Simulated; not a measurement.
YbSb, DFT, PBEsol, PAW with the program's default frozen-core files, scalar-relativistic, run on 1 thread of Arm Neoverse V1 on a shared host.

The structure comes from a relaxation in the same program, started in the rocksalt type, and has space group Fm-3m. Whether it is a known phase or the ground state wasn't checked.

Command: `dft run input.yaml --threads 1 --pin off --max-ram 2048MiB --backend cpu --events-out ev --progress --plain --runs-dir out`

```yaml
crystal:
  lattice:
    - [0.0, 3.1193494323, 3.1193494323]
    - [3.1193494323, 0.0, 3.1193494323]
    - [3.1193494323, 3.1193494323, 0.0]
  atoms:
    - { symbol: Yb, position: [0.0, 0.0, 0.0] }
    - { symbol: Sb, position: [0.5, 0.5, 0.5] }
kpoints:
  mp_grid: { grid: [9, 9, 9] }
  band_path:
    path:
      - [0.0, 0.0, 0.0]
      - [0.5, 0.0, 0.5]
      - [0.625, 0.25, 0.625]
      - [0.375, 0.375, 0.75]
      - [0.0, 0.0, 0.0]
      - [0.5, 0.5, 0.5]
      - [0.5, 0.25, 0.75]
      - [0.5, 0.0, 0.5]
    npoints: 5
scf:
  occupations: { method: fermi_dirac, width: 0.05 }
hamiltonian:
  xc: pbesol
  pseudopotentials: { kind: paw }
output:
  forces: true
  stress: true
  eigenvalues: true
  efg: { contact_densities: true }
```

(1) How large is the problem that the program sets up?

(2) About how long does it take, and how much memory does it use?

(3) And the same cell and mesh by full-potential LAPW, asked for forces, stress, eigenvalues and the same band path, on the same hardware?

Results:

(1) 35 irreducible k-points, 1243 plane waves at Γ, 24 bands.

(2) 7.4 s of wall time for 8 SCF iterations, with a peak of 0.44 GiB. Times on shared machines scatter by tens of per cent.

(3) 27 s, peak memory 0.37 GiB.
